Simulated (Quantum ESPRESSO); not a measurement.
# PbS (Fm-3m): a volume series of phonon spectra

Wanted: mode Grüneisen parameters of PbS and a free-energy fit over volumes.

Method: DFT LDA, scalar-relativistic, plane waves, PseudoDojo norm-conserving pseudopotentials, in Quantum ESPRESSO 7.5.

The database entry behind the starting cell differs from later determinations by our own check (about 0.1 % short), so it need not match the best structure at ambient conditions.

### Step 1. Starting point

Symmetry: Fm-3m, No. 225, cubic system. The conventional cell has a = 5.931 Å, b = 5.931 Å, c = 5.931 Å, α = 90.00°, β = 90.00°, γ = 90.00°. Pb has 6 S at 2.97 Å nearest. Nearest to S lie 6 Pb at 2.97 Å. Farther neighbours and most contacts between anions are not listed.

As a file:

```cif
data_structure
_symmetry_space_group_name_H-M 'P 1'
_symmetry_Int_Tables_number 1
_cell_length_a 4.1942
_cell_length_b 4.1942
_cell_length_c 4.1942
_cell_angle_alpha 60.000
_cell_angle_beta 60.000
_cell_angle_gamma 60.000
_cell_volume 52.17
loop_
_atom_site_label
_atom_site_type_symbol
_atom_site_fract_x
_atom_site_fract_y
_atom_site_fract_z
_atom_site_occupancy
Pb1 Pb 0.00000 0.00000 0.00000 1
S2 S 0.50000 0.50000 0.50000 1
```

### Step 2. A first coarse run

A cheap single point shows whether the cell is a metal or an insulator and how far it is from rest; that sets the k-mesh and the occupations of what follows.

Input file probe.in:

```
 &control
    calculation='scf',
    prefix='x',
    outdir='./tmp',
    pseudo_dir='./pseudo',
    tprnfor=.true.,
    tstress=.true.,
    verbosity='high',
 /
 &system
    ibrav=0,
    nat=2,
    ntyp=2,
    ecutwfc=56.0,
    occupations='smearing',
    smearing='gaussian',
    degauss=0.01,
 /
 &electrons
    conv_thr=1.0d-07,
    mixing_beta=0.7,
    electron_maxstep=100,
 /
ATOMIC_SPECIES
 Pb    207.2000  Pb.upf
 S      32.0600  S.upf
CELL_PARAMETERS angstrom
     0.000000000    2.965750000    2.965750000
     2.965750000    0.000000000    2.965750000
     2.965750000    2.965750000    0.000000000
ATOMIC_POSITIONS crystal
 Pb     0.000000000   0.000000000   0.000000000
 S      0.500000000   0.500000000   0.500000000
K_POINTS automatic
 6 6 6 0 0 0
```

The run is started by

```bash
OMP_NUM_THREADS=1 mpirun -n 4 pw.x -nk 4 -in probe.in > probe.out
```

The log of the run:

```text
Program PWSCF v.7.5

     This program is part of the open-source Quantum ESPRESSO suite
     for quantum simulation of materials; please cite
         "P. Giannozzi et al., J. Phys.:Condens. Matter 21 395502 (2009);
         "P. Giannozzi et al., J. Phys.:Condens. Matter 29 465901 (2017);
         "P. Giannozzi et al., J. Chem. Phys. 152 154105 (2020);
     in publications or presentations arising from this work. More details at

     Message from routine setup:
     using ibrav=0 with symmetry is DISCOURAGED, use correct ibrav instead

     G-vector sticks info
     --------------------
     sticks:   dense  smooth     PW     G-vecs:    dense   smooth      PW
     Sum         955     955    295                19891    19891    3287

     Using Slab Decomposition

     bravais-lattice index     =            0
     lattice parameter (alat)  =       7.9259  a.u.
     unit-cell volume          =     352.0710 (a.u.)^3
     number of atoms/cell      =            2
     number of atomic types    =            2
     number of electrons       =        20.00
     number of Kohn-Sham states=           14
     kinetic-energy cutoff     =      56.0000  Ry
     charge density cutoff     =     224.0000  Ry
     scf convergence threshold =      1.0E-07
     mixing beta               =       0.7000
     number of iterations used =            8  plain     mixing
     Exchange-correlation= SLA  PW   NOGX NOGC
                           (   1   4   0   0   0   0   0)

     celldm(1)=   7.925897  celldm(2)=   0.000000  celldm(3)=   0.000000
     celldm(4)=   0.000000  celldm(5)=   0.000000  celldm(6)=   0.000000

     crystal axes: (cart. coord. in units of alat)
               a(1) = (   0.000000   0.707107   0.707107 )
               a(2) = (   0.707107   0.000000   0.707107 )
               a(3) = (   0.707107   0.707107   0.000000 )

     reciprocal axes: (cart. coord. in units 2 pi/alat)
               b(1) = ( -0.707107  0.707107  0.707107 )
               b(2) = (  0.707107 -0.707107  0.707107 )
               b(3) = (  0.707107  0.707107 -0.707107 )

     PseudoPot. # 1 for Pb read from file:
     ./pseudo/Pb.upf
     Pseudo is Norm-conserving + core correction, Zval = 14.0
     Using radial grid of 1638 points,  6 beta functions with:
                l(1) =   0
                l(2) =   0
                l(3) =   1
                l(4) =   1
                l(5) =   2
                l(6) =   2

     PseudoPot. # 2 for S  read from file:
     ./pseudo/S.upf
     Pseudo is Norm-conserving + core correction, Zval =  6.0
     Using radial grid of 1132 points,  6 beta functions with:
                l(1) =   0
                l(2) =   0
                l(3) =   1
                l(4) =   1
                l(5) =   2
                l(6) =   2

     atomic species   valence    mass     pseudopotential
     Pb               14.00   207.20000     Pb( 1.00)
     S                 6.00    32.06000     S ( 1.00)

     48 Sym. Ops., with inversion, found

                                    s                        frac. trans.

      isym =  1     identity

 cryst.   s( 1) = (     1          0          0      )
                  (     0          1          0      )
                  (     0          0          1      )

 cart.    s( 1) = (  1.0000000 -0.0000000  0.0000000 )
                  ( -0.0000000  1.0000000  0.0000000 )
                  ( -0.0000000  0.0000000  1.0000000 )

      isym =  2     180 deg rotation - cart. axis [0,0,1]

 cryst.   s( 2) = (     0          1         -1      )
                  (     1          0         -1      )
                  (     0          0         -1      )

 cart.    s( 2) = ( -1.0000000  0.0000000  0.0000000 )
                  (  0.0000000 -1.0000000  0.0000000 )
                  (  0.0000000 -0.0000000  1.0000000 )

      isym =  3     180 deg rotation - cart. axis [0,1,0]

 cryst.   s( 3) = (     0         -1          1      )
                  (     0         -1          0      )
                  (     1         -1          0      )

 cart.    s( 3) = ( -1.0000000 -0.0000000 -0.0000000 )
                  (  0.0000000  1.0000000 -0.0000000 )
                  (  0.0000000  0.0000000 -1.0000000 )

      isym =  4     180 deg rotation - cart. axis [1,0,0]

 cryst.   s( 4) = (    -1          0          0      )
                  (    -1          0          1      )
                  (    -1          1          0      )

 cart.    s( 4) = (  1.0000000  0.0000000 -0.0000000 )
                  ( -0.0000000 -1.0000000 -0.0000000 )
                  ( -0.0000000 -0.0000000 -1.0000000 )

      isym =  5     180 deg rotation - cart. axis [1,1,0]

 cryst.   s( 5) = (    -1          0          1      )
[...]
cart.    s( 5) = ( -0.0000000  1.0000000 -0.0000000 )
[...]
isym =  6     180 deg rotation - cart. axis [1,-1,0]

 cryst.   s( 6) = (     0         -1          0      )
[...]
cart.    s( 6) = (  0.0000000 -1.0000000 -0.0000000 )
[...]
isym =  7      90 deg rotation - cart. axis [0,0,-1]

 cryst.   s( 7) = (     0          1          0      )
[...]
cart.    s( 7) = (  0.0000000  1.0000000  0.0000000 )
[...]
isym =  8      90 deg rotation - cart. axis [0,0,1]

 cryst.   s( 8) = (     1          0         -1      )
[...]
cart.    s( 8) = ( -0.0000000 -1.0000000  0.0000000 )
[...]
isym =  9     180 deg rotation - cart. axis [1,0,1]

 cryst.   s( 9) = (    -1          1          0      )
[...]
cart.    s( 9) = (  0.0000000  0.0000000  1.0000000 )
[...]
isym = 10     180 deg rotation - cart. axis [-1,0,1]

 cryst.   s(10) = (     0          0         -1      )
[...]
cart.    s(10) = ( -0.0000000  0.0000000 -1.0000000 )
[...]
isym = 11      90 deg rotation - cart. axis [0,1,0]

 cryst.   s(11) = (     0          0          1      )
[...]
cart.    s(11) = ( -0.0000000 -0.0000000  1.0000000 )
[...]
isym = 12      90 deg rotation - cart. axis [0,-1,0]

 cryst.   s(12) = (     1         -1          0      )
[...]
cart.    s(12) = (  0.0000000 -0.0000000 -1.0000000 )
[...]
isym = 13     180 deg rotation - cart. axis [0,1,1]

 cryst.   s(13) = (     1          0          0      )
[...]
cart.    s(13) = ( -1.0000000  0.0000000 -0.0000000 )
[...]
k = 0.2357 0.0000-0.0000 (  2505 PWs)   bands (ev):

    -8.3317  -8.3235  -8.3016  -8.3016  -8.3006  -4.8632   1.4946   5.9007
     5.9007   7.3161  10.5920  13.0934  13.0934  13.7029

     occupation numbers
     1.0000   1.0000   1.0000   1.0000   1.0000   1.0000   1.0000   1.0000
     1.0000   1.0000   0.0000   0.0000   0.0000   0.0000

          k = 0.3536 0.1179-0.1179 (  2497 PWs)   bands (ev):

    -8.3582  -8.3219  -8.3108  -8.2881  -8.2763  -4.3597   0.6368   5.7758
     5.8122   6.9411  10.3181  12.0517  12.3390  14.1669

     occupation numbers
     1.0000   1.0000   1.0000   1.0000   1.0000   1.0000   1.0000   1.0000
     1.0000   1.0000   0.0000   0.0000   0.0000   0.0000

          k =-0.2357-0.4714 0.4714 (  2488 PWs)   bands (ev):

    -8.3676  -8.3243  -8.3101  -8.2812  -8.2656  -3.8022  -0.2582   5.4168
     6.0540   6.9245  10.0768  11.2125  11.7917  15.5862

     occupation numbers
     1.0000   1.0000   1.0000   1.0000   1.0000   1.0000   1.0000   1.0000
     1.0000   1.0000   0.0000   0.0000   0.0000   0.0000

          k =-0.1179-0.3536 0.3536 (  2488 PWs)   bands (ev):

    -8.3523  -8.3293  -8.3065  -8.2799  -8.2787  -3.9560  -0.0993   5.0972
     6.5509   7.6579   9.4798  10.5786  12.1861  16.4049

     occupation numbers
     1.0000   1.0000   1.0000   1.0000   1.0000   1.0000   1.0000   1.0000
     1.0000   1.0000   0.0000   0.0000   0.0000   0.0000

          k = 0.0000-0.2357 0.2357 (  2511 PWs)   bands (ev):

[...]
occupation numbers
[...]
k = 0.4714 0.0000-0.0000 (  2494 PWs)   bands (ev):

[...]
occupation numbers
[...]
k =-0.1179-0.5893 0.5893 (  2488 PWs)   bands (ev):

[...]
occupation numbers
[...]
k =-0.0000-0.4714 0.4714 (  2492 PWs)   bands (ev):

[...]
occupation numbers
[...]
k =-0.7071 0.0000 0.0000 (  2498 PWs)   bands (ev):

    -8.4660  -8.3435  -8.2806  -8.2536  -8.2536  -3.4617   1.0521   3.1486
[...]
occupation numbers
     1.0000   1.0000   1.0000   1.0000   1.0000   1.0000   1.0000   1.0000
[...]
k =-0.2357-0.4714 0.7071 (  2492 PWs)   bands (ev):

    -8.3882  -8.3180  -8.3111  -8.2763  -8.2708  -3.8549   0.2605   4.7312
[...]
occupation numbers
     1.0000   1.0000   1.0000   1.0000   1.0000   1.0000   1.0000   1.0000
     1.0000   1.0000   0.0000   0.0000   0.0000   0.0000

          k =-0.1179-0.3536 0.5893 (  2476 PWs)   bands (ev):

    -8.3992  -8.3158  -8.2979  -8.2941  -8.2613  -3.5423   0.0200   4.3992
     4.6455   7.3743  10.1214  12.4284  12.7601  16.3083

     occupation numbers
     1.0000   1.0000   1.0000   1.0000   1.0000   1.0000   1.0000   1.0000
     1.0000   1.0000   0.0000   0.0000   0.0000   0.0000

          k =-0.7071 0.2357 0.0000 (  2482 PWs)   bands (ev):

    -8.4335  -8.3220  -8.2978  -8.2771  -8.2536  -3.4264   0.4679   3.5214
     4.3996   6.5856  11.4315  12.5586  13.4000  15.1392

     occupation numbers
     1.0000   1.0000   1.0000   1.0000   1.0000   1.0000   1.0000   1.0000
     1.0000   1.0000   0.0000   0.0000   0.0000   0.0000

     the Fermi energy is     8.4878 ev

!    total energy              =    -162.71672653 Ry
     estimated scf accuracy    <       0.00000001 Ry
     smearing contrib. (-TS)   =      -0.00009354 Ry
     internal energy E=F+TS    =    -162.71663299 Ry

     The total energy is F=E-TS. E is the sum of the following terms:
     one-electron contribution =     -36.07475159 Ry
     hartree contribution      =      30.38039154 Ry
     xc contribution           =     -45.79262886 Ry
     ewald contribution        =    -111.22964409 Ry

     convergence has been achieved in   7 iterations

     Forces acting on atoms (cartesian axes, Ry/au):

     atom    1 type  1   force =     0.00000000    0.00000000   -0.00000000
     atom    2 type  2   force =    -0.00000000   -0.00000000    0.00000000
     The non-local contrib.  to forces
     atom    1 type  1   force =    -0.00000000   -0.00000000    0.00000000
     atom    2 type  2   force =     0.00000000    0.00000000   -0.00000000
     The ionic contribution  to forces
     atom    1 type  1   force =     0.00000000    0.00000000    0.00000000
     atom    2 type  2   force =     0.00000000   -0.00000000    0.00000000
     The local contribution  to forces
     atom    1 type  1   force =    -0.00000000    0.00000000    0.00000000
     atom    2 type  2   force =    -0.00000000   -0.00000000   -0.00000000
     The core correction contribution to forces
     atom    1 type  1   force =    -0.00000000   -0.00000000    0.00000000
     atom    2 type  2   force =    -0.00000000    0.00000000   -0.00000000
     The Hubbard contrib.    to forces
     atom    1 type  1   force =     0.00000000    0.00000000    0.00000000
     atom    2 type  2   force =     0.00000000    0.00000000    0.00000000
     The SCF correction term to forces
     atom    1 type  1   force =     0.00000000    0.00000000   -0.00000000
     atom    2 type  2   force =    -0.00000000    0.00000000    0.00000000

     Total force =     0.000000     Total SCF correction =     0.000000

     Computing stress (Cartesian axis) and pressure

          total   stress  (Ry/bohr**3)                   (kbar)     P=      -26.55
  -0.00018050   0.00000000   0.00000000          -26.55        0.00        0.00
   0.00000000  -0.00018050   0.00000000            0.00      -26.55        0.00
   0.00000000   0.00000000  -0.00018050            0.00        0.00      -26.55

     kinetic stress (kbar)  21346.32     -0.00      0.00
                               -0.00  21346.32      0.00
                               -0.00      0.00  21346.32

     local   stress (kbar)   1379.17     -0.00      0.00
                               -0.00   1379.17     -0.00
                                0.00     -0.00   1379.17

     nonloc. stress (kbar)  -7537.68      0.00     -0.00
                                0.00  -7537.68      0.00
                               -0.00      0.00  -7537.68

     hartree stress (kbar)   4231.26      0.00     -0.00
                                0.00   4231.26      0.00
                               -0.00      0.00   4231.26

     exc-cor stress (kbar)   7118.97      0.00      0.00
                                0.00   7118.97      0.00
                                0.00      0.00   7118.97

     corecor stress (kbar) -11072.98     -0.00      0.00
                               -0.00 -11072.98      0.00
                                0.00      0.00 -11072.98

     ewald   stress (kbar) -15491.62      0.00      0.00
                                0.00 -15491.62      0.00
                                0.00      0.00 -15491.62

     hubbard stress (kbar)      0.00      0.00      0.00
                                0.00      0.00      0.00
                                0.00      0.00      0.00

     DFT-D   stress (kbar)      0.00      0.00      0.00
[...]
XDM     stress (kbar)      0.00      0.00      0.00
[...]
dft-nl  stress (kbar)      0.00      0.00      0.00
                                0.00      0.00      0.00
                                0.00      0.00      0.00

     TS-vdW  stress (kbar)      0.00      0.00      0.00
                                0.00      0.00      0.00
                                0.00      0.00      0.00

     MDB     stress (kbar)      0.00      0.00      0.00
                                0.00      0.00      0.00
                                0.00      0.00      0.00

     3D-RISM stress (kbar)      0.00      0.00      0.00
                                0.00      0.00      0.00
                                0.00      0.00      0.00

     Writing all to output data dir ./tmp/x.save/ :
     XML data file, charge density, pseudopotentials, collected wavefunctions

   JOB DONE.
```

The job ended after 2.9 s (4 MPI ranks of Arm Neoverse V1, shared host; 11 s of CPU time).

Numbers from this step:

```yaml
volume_per_atom: 26.09 Å³
pressure: -2.655 GPa
gap_on_the_k_mesh: 0.2440 eV
```

The start is under -2.7 GPa at this level and looks like an insulator or semiconductor on this mesh.

[end of part 1 of 6]

[Logs are printed without paths, hosts, clocks, repeated set-up lines and the standing remarks that a program may print on its own settings, such as how far it seeks lower states.]

[Hosts, paths, dates, database ids (printed as entryN), source tags and the programs' standing remarks are cut or masked in the printed files.]

[A step with changed settings may run another functional than the one named; its input shows which.]

[Of the runs on displaced cells, only some may be shown.]
